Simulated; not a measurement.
Cu₂O: the change of pressure and energy above lowest point with volume per atom

Results calculated with a development build, not measured. Equation of state of a cubic crystal from periodic Kohn-Sham density functional theory without spin; pressure corrected for the finite basis.

Cell of the first row (space group Fm-3m, No. 225):
```
cell vectors (Å)
   0.0000     2.5320     2.5320
   2.5320     0.0000     2.5320
   2.5320     2.5320     0.0000
atoms (fractions of the cell vectors)
Cu  0.25000  0.25000  0.25000
Cu  0.75000  0.75000  0.75000
O   0.00000  0.00000  0.00000
```

Settings of every row: formula Cu2O; structure type antifluorite; functional PBE; spin treatment none; k mesh 12x12x12; occupation method fermi-dirac; occupation width 0.061225619 eV; wave cutoff 420 eV; datasets soft-1 PAW; density cutoff ratio 4.

Limits: a cubic model structure, not a phase known at ambient conditions; modest k-mesh, values are not fully converged in k.

```
row  volume per atom (Å³)  pressure (GPa)  energy above lowest point (meV/atom)
  1                10.822               ?                                     ?
  2                11.053           5.218                                  7.03
  3                11.283             2.4                                  1.61
  4                11.513          -0.112                                     0
  5                11.743           -2.35                                   1.8
  6                11.974          -4.346                                  6.63
  7                12.204          -6.125                                 14.17
```

Question: what pressure and energy above lowest point should row 1 give?

Worked fit of pressure. Take u = (V_r/V)^(2/3) − 1 with V_r = 11.628 Å³ an atom, which is twice the finite (Eulerian) strain; such expansions in the strain, on which the Birch-Murnaghan equation of state is built, carry the rest volume and the bulk modulus. The shown rows have u = 0.03439, 0.02028, 0.00665, -0.00654, -0.01936, -0.03172. Least squares give pressure = −1.2619 + 169.476 × u + 530.13 × u² + 620.8 × u³ GPa; a parabola predicts inner rows, each left out in turn, worse (root mean square 0.0077 against 0.0044 GPa). The rows lie off it by -0.001, 0.002, -0.001, -0.002, 0.003, -0.001. The pressure vanishes at u = 0.0073, or V = 11.5 Å³ an atom, and there the bulk modulus at fixed shape and fractions is B = −V dP/dV = (2/3)(1 + u) dP/du = 119 GPa. The withheld row has u = 0.04906, so the fit gives −1.2619 + 169.476 × (0.04906) + 530.13 × (0.04906)² + 620.8 × (0.04906)³ = 8.402 GPa.

The calculation gave 8.38 GPa. The fit lies 0.022 GPa (0.15 % of the column's range) above it; its largest miss of a shown row is 0.003 GPa. This row lies beyond the range of the fit.

Worked fit of energy above lowest point. Take u = (V_r/V)^(2/3) − 1 with V_r = 11.628 Å³ an atom, which is twice the finite (Eulerian) strain; such expansions in the strain, on which the Birch-Murnaghan equation of state is built, carry the rest volume and the bulk modulus. The shown rows have u = 0.03439, 0.02028, 0.00665, -0.00654, -0.01936, -0.03172. Least squares give energy above lowest point = 0.497 − 136.77 × u + 9383.7 × u² + 3402 × u³ meV/atom; a parabola predicts inner rows, each left out in turn, worse (root mean square 0.042 against 0.012 meV/atom). The rows lie off it by 0.00, 0.00, 0.00, 0.01, -0.01, 0.00. Its lowest point lies at u = 0.0073, or V = 11.5 Å³ an atom, and the curvature there gives the bulk modulus at fixed shape and fractions, B = (4/9)(1 + u)² E″(u)/V = 119 GPa. The withheld row has u = 0.04906, so the fit gives 0.497 − 136.77 × (0.04906) + 9383.7 × (0.04906)² + 3402 × (0.04906)³ = 16.77 meV/atom.

The calculation gave 16.77 meV/atom. The fit meets it to the printed digit. This row lies beyond the range of the fit.
